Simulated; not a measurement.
Method: DFT PBE, scalar-relativistic, plane waves, PAW. Cutoff 420 eV, Γ-centred meshes of about 0.25 Å⁻¹ or finer for metals and 0.3 Å⁻¹ for insulators (2π included), Gaussian smearing. No spin polarisation.

Structures of Si₂Sn₃, relaxed with PBE:

A. Space group R-3m (No. 166), trigonal, a = 4.066 Å, c = 25.450 Å. Si is surrounded by 6 Sn at 2.74–2.89 Å; Sn on a site of symmetry 3m is surrounded by 3 Si at 2.74 Å; Sn on a site of symmetry -3m has 6 Si at 2.89 Å.

B. Space group I4/mmm (No. 139), tetragonal, a = 3.397 Å, c = 21.460 Å. Around Si lie 4 Si at 2.46 Å and 1 Sn at 2.71 Å; around Sn on a site of symmetry 4/mmm lie 12 Sn at 3.40 Å; Sn on a site of symmetry 4mm is surrounded by 1 Si at 2.71 Å and 8 Sn at 3.40 Å.

With PBE the energies per atom relative to A are: B −9 meV.

**Question.** Does r2SCAN, as single points on these cells at 500 eV, keep the order?

**Answer.** The order changes from B < A to A < B.

```csv
cell,group,"coarse PBE screen (meV/atom, to 10)","PBE, fine mesh (meV/atom)",r2SCAN at the PBE cell (meV/atom),r2SCAN pressure (GPa),gap PBE (eV),gap r2SCAN (eV)
A,R-3m,0,0,0,-1.4,0.00,0.00
B,I4/mmm,10,-9,43,-1.2,0.00,0.00
```

Energies count from A, gaps are read on the mesh, and pressure is positive in compression.

Even the lowest cell shown lies +0.25 eV/atom against the elements' standard structures at this level. The k mesh leaves some 4 meV/atom of noise in the energy of each metallic cell. Cells relaxed within their symmetry can be saddle points.

Wall time of the runs with 5 atoms in the input, where recorded: r2SCAN single point (2 runs), 48 to 53 s each; PBE cell relaxation (2 runs), 2.4 to 3.1 min each. They ran on one thread of Intel Xeon Platinum 8488C (Sapphire Rapids). Launch command: `dft run input.yaml --threads 1 --pin off --max-ram 2560MiB --backend cpu --events-out ev --progress --plain --runs-dir out`. Each time covers all that its run computed. The hosts were shared, and the program was a development build.
